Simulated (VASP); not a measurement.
RuSe2:

```xyz
3
Lattice="1.9101 1.1028 5.7748 -1.9101 1.1028 5.7748 0.0000 -2.2055 5.7748" Properties=species:S:1:pos:R:3 pbc="T T T"
Ru    0.0000    0.0000    0.0000
Se    0.0000    0.0000    4.3658
Se    0.0000    0.0000   12.9587
```

The cell was built by a generator and needn't be a form met in nature.

Base run:

```yaml
Program: VASP 6.6.1
Functional: LDA
Potentials_or_basis: VASP PAW LDA potentials, release 64 (Ru_pv, Se)
Cutoff: 520 eV
k_mesh: 6 × 6 × 6
Occupations: gaussian, width 0.05 eV
Spin: collinear spin, ferromagnetic start
Starting_moments: "[1.0, 0.0, 0.0] μB"
Fixed_moment: 3 μB
Hubbard_terms: Ru d U = 4 eV
```

Its results: pressure -8.6 GPa; site moments Ru +2.45; Se +0.13 μB; largest force 0.308 eV/Å.

Problem. The run is repeated on the same cell with these changes: hubbard terms from Ru d U = 4 eV to Ru d U = 3 eV; further incar settings from ALGO = Normal; EDIFF = 1e-07 to ALGO = Normal; EDIFF = 1e-07; NBANDS = 24. What comes out?

Solution. Pressure -9.3 GPa; site moments Ru +2.31; Se +0.17 μB; largest force 0.366 eV/Å.

Caveats: the moment is held away from its start; the total moment is fixed, so each spin has its own Fermi level.

Run times: of two timed runs behind this (LDA+U single point; inputs of 3 atoms), the shorter took 4.1 min of wall time and the longer 4.8 min, on one MPI rank of Intel Xeon Platinum 8259CL (Skylake/Cascade Lake). Launch command: `mpirun -np 1 vasp_std > vasp.out`. The hosts were shared with other jobs.
